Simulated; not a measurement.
## Energy, volume and coordination in RbZr2Si3

Method: DFT PBE, scalar-relativistic, plane waves, PAW. All cells share a 420 eV cutoff and Γ-centred k meshes spaced at most about 0.3 Å⁻¹ (about 0.25 or finer for metals, 2π included). No spin polarisation.

These are static total energies at zero pressure. Rows are sorted by volume; energies count from the lowest form computed. Coordination counts Si atoms around Rb and Zr (those within 1.25 times the shortest such distance or 1.15 times the sum of covalent radii; a plus sign parts nearer from farther groups; a slash parts the counts of unlike sites).

| row | form | source | atoms | coordination | V (Å³/atom) | gap on mesh (eV) | ΔE (meV/atom) |
| --- | --- | --- | --- | --- | --- | --- | --- |
| 1 | P6/mmm | invented | 6 | Rb 12, Zr 6 | 23.2 | 0 | ? |
| 2 | Pmm2 | invented | 6 | Rb 3, Zr 6/8+2 | 24.6 | 0 | 18 |
| 3 | Amm2 | invented | 6 | Rb 4+2, Zr 6/6+2 | 24.8 | 0 | 78 |
| 4 | P4mm | invented | 6 | Rb 5, Zr 5 | 25.5 | 0 | 106 |
| 5 | Cm | invented | 6 | Rb 6, Zr 6/8 | 26.1 | 0 | 0 |

The cell of row 1:

```yaml
crystal:
  lattice:
    - [6.31756, 0.00000, 0.00000]
    - [-3.15878, 5.47117, 0.00000]
    - [0.00000, 0.00000, 4.02415]
  atoms:
    - { symbol: Rb, position: [0.00000, 0.00000, 0.00000] }
    - { symbol: Zr, position: [0.33333, 0.66667, 0.00000] }
    - { symbol: Zr, position: [0.66667, 0.33333, 0.00000] }
    - { symbol: Si, position: [0.50000, 0.00000, 0.50000] }
    - { symbol: Si, position: [0.50000, 0.50000, 0.50000] }
    - { symbol: Si, position: [0.00000, 0.50000, 0.50000] }
```

Problem. Estimate the missing energy, and say where the row ranks.

Solution. 36 meV/atom, which puts it above row 2 and below row 3. Counting Si atoms around Rb and Zr, row 1 has Rb 12, Zr 6 and the lowest form (row 5) has Rb 6, Zr 6/8. The lowest form (row 5) holds Si–Si chains (shortest 2.38 Å); in row 1 the shortest Si–Si distance is 3.16 Å.

An observed structure of this formula, if there is one, may be missing.

For metals, differences of a few meV/atom aren't resolved. Cells relaxed within their symmetry can be saddle points. Some types were kept out of the candidates beforehand, so the set may lack a known form.
